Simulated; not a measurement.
AlGaN2 in the borrowed AlCuO2 type (No. 166): a single-point calculation (r2SCAN+rVV10). Cell and atoms come from a relaxation with r2SCAN+rVV10.

Input file:
```yaml
crystal:
  lattice:
    - [1.5541627262, 0.8972962683, 5.450501585]
    - [-1.5541627262, 0.8972962683, 5.450501585]
    - [0.0, -1.7945925367, 5.450501585]
  atoms:
    - { symbol: Al, position: [0.5, 0.5, 0.5] }
    - { symbol: Ga, position: [0.0, 0.0, 0.0] }
    - { symbol: "N", position: [0.8933298977, 0.8933298977, 0.8933298977] }
    - { symbol: "N", position: [0.1066701023, 0.1066701023, 0.1066701023] }
kpoints:
  mp_grid: { grid: [10, 10, 10] }
  band_path:
    path:
      - [0.0, 0.0, 0.0]
      - [0.5, 0.5, 0.5]
      - [0.8152654398, 0.1847345602, 0.5]
      - [0.5, -0.1847345602, 0.1847345602]
      - [0.5, 0.0, 0.0]
      - [0.3423672801, -0.3423672801, 0.0]
      - [0.6576327199, 0.0, 0.3423672801]
      - [0.5, 0.0, 0.5]
    npoints: 1
hamiltonian:
  xc: r2scan
  dispersion: rvv10
scf:
  occupations: { method: fermi_dirac, width: 0.03 }
  n_extra_bands: 5
output:
  forces: true
  stress: true
  eigenvalues: true
```

Run as `dft run input.yaml --threads 2 --pin off --max-ram 2211MiB --backend cpu --events-out ev --progress --plain --runs-dir out`. Wall time 21 s on 2 threads of Intel(R) Xeon(R) Processor @ 2.50GHz (Skylake/Cascade Lake), on a shared host, load about 0.9 per core; peak host memory 0.59 GiB.

The output, standing remarks left out:
```
Pseudopotential: Al, paw, valence charge 3, recommended cutoff 500 eV (meta_gga)
Pseudopotential: Ga, paw, valence charge 13, recommended cutoff 500 eV (meta_gga)
Pseudopotential: N, paw, valence charge 5, recommended cutoff 500 eV (meta_gga)
Functional definition: r2SCAN+rVV10
Crystal: 4 atoms, lattice volume = 45.606 Å³
Basis set: ecut = 500 eV, 1177 PW (Γ), FFT grids on a1−a3, a2−a3, a3
Bands: 18, of which v1, the nominal top of the filled ones, is band 13 counted from 1 (12 counted from 0)
Symmetry: 12 space group operations
Space group: R-3m (ITA 166)
k-points: 116 of 1000
rVV10 density: all electrons in the spheres
preconditioner: auto → none  [insulator: Δε(μ)=0.646 eV  σ=0.030 eV  ℏωp=28.0 eV]
Free energy (F): -5099.917804 eV
Fermi energy:    8.743027 eV
--- Stress (GPa, compression-positive) ---
       -0.008437       0.000000       0.000000
        0.000000      -0.008437       0.000000
        0.000000       0.000000       0.031258
  P = ⅓ Tr σ = 0.0048 GPa (0.048 kbar)
--- Band table (eV; the first three rows and the last of 116) ---
  k-point 0: bands = […, -0.1719, 6.8219, 7.5911, 7.5911, 8.0303, 8.0303, 9.5371, 15.4079, 17.0952, 19.6141, …]
  k-point 1: bands = […, 0.0192, 6.3199, 7.2290, 7.4024, 7.5769, 8.0197, 10.0236, 15.8388, 17.2199, 18.5595, …]
  k-point 2: bands = […, 0.5677, 4.9859, 6.2787, 7.0254, 7.3019, 7.8942, 10.4700, 15.7337, 16.7013, 18.0997, …]
  k-point 115: bands = […, 2.5263, 2.8394, 7.2122, 7.2122, 8.4853, 8.4853, 11.8328, 14.8615, 16.0602, 19.6178, …]
```

The rows of the band table are 0: (0, 0, 0) = Γ, 1: (0, 0, 0.100), 2: (0, 0, 0.200), 115: (-1/2, -1/2, -1/2) = T.

Levels at the listed points, from bands.tsv (eV from the Fermi energy, bands near the gap, counted from 0):
```tsv
# k_distance	band_8	band_9	band_10	band_11	band_12	band_13	band_14	band_15	band_16
# fermi_ev = 8.743027
# [0, 0, 0] at k_distance = 0.000000
# [0.5, 0.5, 0.5] at k_distance = 0.576386
# [0.8152654398, 0.1847345602, 0.5] at k_distance = 1.850944
# [0.5, -0.1847345602, 0.1847345602] at k_distance = 2.255494
# [0.5, 0, 0] at k_distance = 3.002341
# [0.3423672801, -0.3423672801, 0] at k_distance = 3.721274
# [0.6576327199, 0, 0.3423672801] at k_distance = 4.110704
# [0.5, 0, 0.5] at k_distance = 4.747983
# levels_relative_to = fermi_ev
0.000	-1.921	-1.152	-1.152	-0.713	-0.713	0.794	6.665	8.352	10.871
0.576	-5.904	-1.531	-1.531	-0.258	-0.258	3.090	6.118	7.317	10.875
1.851	-5.671	-5.068	-3.864	-2.419	-2.135	2.094	2.215	6.337	10.166
2.255	-5.671	-5.068	-3.864	-2.419	-2.135	2.094	2.215	6.337	10.166
3.002	-6.317	-3.340	-2.780	-2.430	-1.334	0.429	3.744	7.488	8.198
3.721	-5.633	-5.210	-3.606	-2.896	-1.893	1.886	2.482	6.217	10.224
4.111	-5.633	-5.210	-3.606	-2.896	-1.893	1.886	2.482	6.217	10.224
4.748	-6.044	-3.849	-3.717	-2.864	-0.660	1.375	4.682	7.245	7.415
```
In order the rows are Γ, T, H₂, H₀, L, S₀, S₂, F.

r2SCAN+rVV10 gives an indirect gap of 0.49 eV, from T to k = (0.200, 0.200, -0.400); the least direct gap is 1.26 eV at k = (0.300, 0.300, -0.300). Edges are sought over the mesh and the listed points. The mean stress is close to zero (0.00 GPa).

Values at 0 K without nuclear motion; spin polarisation is off, and the phase may be a hypothetical one.
